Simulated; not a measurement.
The calculation used DFT PBE, scalar-relativistic, plane waves, PAW. All cells share a 420 eV cutoff and Γ-centred k meshes spaced about 0.3 Å⁻¹ or finer (0.25 for metals, 2π included). No spin polarisation.

All energies are static (0 K, no zero-point motion).

Two relaxed structures of Cd₃Cl₂:

A.

```
CELL_PARAMETERS angstrom
3.21934 -3.16594 0.00000
3.21934 3.16594 0.00000
-0.77121 0.00000 7.47371
ATOMIC_POSITIONS crystal
Cd 0.19896 0.19896 0.22032
Cd 0.80104 0.80104 0.77968
Cd 0.50000 0.50000 0.50000
Cl 0.78960 0.78960 0.13753
Cl 0.21040 0.21040 0.86247
```

B.

```
CELL_PARAMETERS angstrom
3.24444 -6.33651 0.00000
3.24444 6.33651 0.00000
0.00000 0.00000 6.41828
ATOMIC_POSITIONS crystal
Cd 0.39378 0.10622 0.75000
Cd 0.10622 0.39378 0.25000
Cd 0.60622 0.89378 0.25000
Cd 0.89378 0.60622 0.75000
Cd 0.50000 0.50000 0.50000
Cd 0.00000 0.00000 0.00000
Cl 0.31688 0.68312 0.87051
Cl 0.18312 0.81688 0.37051
Cl 0.68312 0.31688 0.12949
Cl 0.81688 0.18312 0.62949
```

Question: Which would you expect to be lower, and how large is the difference?

Answer: A is lower, by 39 meV/atom. A has space group C2/m (No. 12), 30.5 Å³/atom and a gap of 1.70 eV on its mesh; B has space group Cmce (No. 64), 26.4 Å³/atom and no gap. Counting Cl atoms around Cd (those within 1.25 times the shortest such distance or 1.15 times the sum of covalent radii; a plus sign parts nearer from farther groups; the shortest distance is added where it is long for a bond; a slash parts the counts of unlike sites), A has Cd 2+2/2+4 from 3.5 Å and B has Cd 4/2+6 from 3.3 Å. Both come from trial cells of a structure search, whose lowest cell (P-1, 30.3 Å³/atom) lies 29 meV/atom below the lower of the two.

No dispersion correction is applied, so the spacing and binding between layers, chains or molecules are poorly described (C2/m), and this can change margins and order among such cells. Kohn–Sham gaps at this level usually fall short of measured ones. The zero gap of Cmce may come from the functional, which often closes small gaps, or the cell may be a true semimetal. With atoms moved at random, A (by 29 meV/atom) fell into a lower structure. B had no clear such test and can be a saddle point. Some candidate types were left out of the draw beforehand, so a known form may be missing.

Timing: 3 of the runs behind this (PBE cell relaxation; inputs of 5 to 10 atoms) needed 82 s to 9.9 min of wall time each, on one thread of Arm Neoverse V1. Launch command: `dft run input.yaml --threads 1 --pin off --max-ram 2560MiB --backend cpu --events-out ev --progress --plain --runs-dir out`. The hosts were shared, and the program was a development build.
